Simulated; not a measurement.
# An added Cu started as a split pair with a Ti atom in cubic perovskite CaTiO3, 41 atoms, charge 0

Computed with DFT, PBEsol, PAW, plane waves.

Command:

```sh
dft run in.yaml --threads 7 --pin off --max-ram 13300MiB --runs-dir r --events-out ev --progress --plain
```

The input less its lattice and atoms (starting moments on atoms near the defect: 1 μB in all):

```yaml
crystal:
  symmetry: { detect: false }
kpoints:
  mp_grid: { grid: [1, 1, 1], shift: [0.25, 0.25, 0.25] }
hamiltonian:
  xc: pbesol
magnetization:
  spin_polarized: true
scf:
  occupations: { method: fermi_dirac, width: 0.01 }
relax:
  f_tol: 0.03
  max_steps: 80
  escape_saddle: false
  adjacent_minimum: "off"
output:
  forces: true
  eigenvalues: true
  populations: true
```

Start:

```
Ca Ti O Cu
1.0
     7.68261    0.00000    0.00000
     0.00000    7.68261    0.00000
     0.00000    0.00000    7.68261
Ca Ti O Cu
8 8 24 1
Direct
  0.99816 0.00062 0.99969
  0.00210 0.99728 0.50038
  0.00459 0.49957 0.00074
  0.99853 0.49768 0.50356
  0.50639 0.99978 0.00435
  0.50026 0.99946 0.50648
  0.50382 0.50382 0.99715
  0.49987 0.49629 0.50065
  0.09892 0.10184 0.25284
  0.24671 0.25004 0.75121
  0.24811 0.75153 0.25186
  0.25747 0.74933 0.75532
  0.74903 0.24758 0.24898
  0.75003 0.25224 0.75172
  0.74794 0.74747 0.24937
  0.74985 0.75204 0.74830
  0.24879 0.25042 0.00060
  0.25723 0.24724 0.49928
  0.25069 0.74900 0.00331
  0.24741 0.75050 0.50092
  0.75262 0.25000 0.00361
  0.74815 0.24612 0.49814
  0.74539 0.74991 0.99648
  0.74897 0.74793 0.50224
  0.00518 0.25027 0.25168
  0.00363 0.24843 0.75123
  0.99757 0.75065 0.25208
  0.99913 0.75287 0.74889
  0.49762 0.25492 0.25041
  0.50021 0.25039 0.74942
  0.49784 0.75082 0.25124
  0.49574 0.74970 0.75575
  0.24732 0.99500 0.25052
  0.25337 0.00193 0.74793
  0.25338 0.50034 0.25344
  0.24963 0.50130 0.74987
  0.74943 0.99902 0.24764
  0.74755 0.99949 0.75295
  0.74830 0.50219 0.25009
  0.75152 0.50032 0.75156
  0.40040 0.39759 0.25008
```

Steps:

| step | energy less the first (eV) | largest force component (eV/Å) |
| --- | --- | --- |
| start | 0.000 | 32.314 |
| 1 | -16.728 | 12.251 |
| 2 | -23.646 | 3.707 |
| 3 | -25.912 | 1.191 |
| 4 | -26.858 | 0.770 |
| 5 | -27.561 | 1.194 |
| 6 | -28.332 | 1.676 |
| 7 | -29.350 | 1.575 |
| 8 | -30.276 | 1.113 |
| 9 | -31.201 | 0.867 |
| 10 | -31.782 | 0.544 |
| 11 | -32.354 | 0.421 |
| 12 | -32.784 | 0.235 |
| 13 | -33.048 | 0.392 |
| 14 | -33.189 | 0.137 |
| 15 | -33.199 | 0.163 |
| 16 | -33.203 | 0.112 |
| 17 | -33.207 | 0.085 |
| 18 | -33.208 | 0.034 |
| 19 | -33.209 | 0.011 |

A structure on the way, about -23.65 eV from the start:

```
Ca Ti O Cu
1.0
     7.68261    0.00000    0.00000
     0.00000    7.68261    0.00000
     0.00000    0.00000    7.68261
Ca Ti O Cu
8 8 24 1
Direct
  0.98934 0.98942 0.95995
  0.99392 0.98464 0.54044
  0.01040 0.49400 0.00622
  0.00629 0.49412 0.49786
  0.49982 0.00526 0.00827
  0.49296 0.00729 0.50083
  0.51222 0.51180 0.97648
  0.50592 0.50366 0.52247
  0.10948 0.11470 0.25513
  0.24618 0.24686 0.75178
  0.25361 0.74364 0.25253
  0.25560 0.74912 0.75304
  0.74101 0.25223 0.24968
  0.74860 0.25247 0.75025
  0.74952 0.74817 0.25001
  0.75237 0.75135 0.74947
  0.23424 0.23609 0.00237
  0.24250 0.23564 0.49975
  0.24868 0.74956 0.00048
  0.24761 0.75278 0.50252
  0.75494 0.24982 0.00035
  0.75127 0.24723 0.50077
  0.74751 0.75084 0.99842
  0.74911 0.75066 0.50263
  0.99132 0.29662 0.25292
  0.99759 0.24657 0.74930
  0.00153 0.77031 0.25141
  0.99911 0.75431 0.75010
  0.51030 0.21536 0.24930
  0.50185 0.25270 0.75129
  0.50472 0.74882 0.25102
  0.49957 0.74839 0.75288
  0.29171 0.98892 0.24912
  0.25139 0.99675 0.74998
  0.21485 0.51098 0.25424
  0.24916 0.50069 0.74997
  0.77086 0.00332 0.24752
  0.74840 0.99969 0.75201
  0.74762 0.50515 0.25057
  0.75167 0.50035 0.75059
  0.38409 0.38263 0.24804
```

End:

```
Ca Ti O Cu
1.0
     7.68261    0.00000    0.00000
     0.00000    7.68261    0.00000
     0.00000    0.00000    7.68261
Ca Ti O Cu
8 8 24 1
Direct
  0.97605 0.96555 0.00228
  0.01109 0.01765 0.50380
  0.97063 0.47681 0.99614
  0.01600 0.51149 0.49953
  0.47174 0.97868 0.98989
  0.51653 0.01502 0.50017
  0.47306 0.50282 0.94148
  0.51054 0.55021 0.53859
  0.23473 0.23080 0.24669
  0.24196 0.24553 0.74570
  0.24385 0.74389 0.24902
  0.23335 0.75633 0.74902
  0.75823 0.22587 0.24198
  0.74274 0.25067 0.73927
  0.74518 0.74097 0.25265
  0.75047 0.75694 0.75284
  0.22094 0.29490 0.00828
  0.26947 0.19293 0.50460
  0.28669 0.72236 0.00618
  0.19630 0.77841 0.50674
  0.79358 0.21142 0.00056
  0.69568 0.27809 0.49619
  0.71445 0.79395 0.00216
  0.77436 0.70191 0.50197
  0.99497 0.27939 0.29484
  0.99393 0.28598 0.71116
  0.99614 0.69648 0.21513
  0.99359 0.71322 0.79863
  0.49653 0.16643 0.22115
  0.49498 0.21459 0.78802
  0.49386 0.78403 0.29712
  0.49211 0.78463 0.72344
  0.19265 0.99106 0.21597
  0.20249 0.00029 0.79718
  0.27892 0.49512 0.31087
  0.27563 0.49923 0.71608
  0.79753 0.98878 0.28952
  0.78105 0.99851 0.70608
  0.71777 0.49374 0.19901
  0.71313 0.49902 0.78206
  0.49592 0.40921 0.24997
```

The run converged.

Time: 3.5 min of wall time on 7 threads of a Neoverse-V2 processor, on a host shared with other runs; peak host memory 1.6 GiB.

Problem. How much energy did the relaxation gain, and which atom moved most?

Solution. 33.21 eV in 19 steps, from a start with small random displacements (neighbours that lie too close to an added atom are first pushed off) (the gain also holds any tilting of the ideal host); atom 9 (Ti) moved 1.44 Å, the median atom 0.41 Å (drift of the whole cell removed).

The moment started at 1 μB and ended at 1.0 μB; no other spin state is shown. The one k point has no symmetry partners, which can distort the end along one axis.
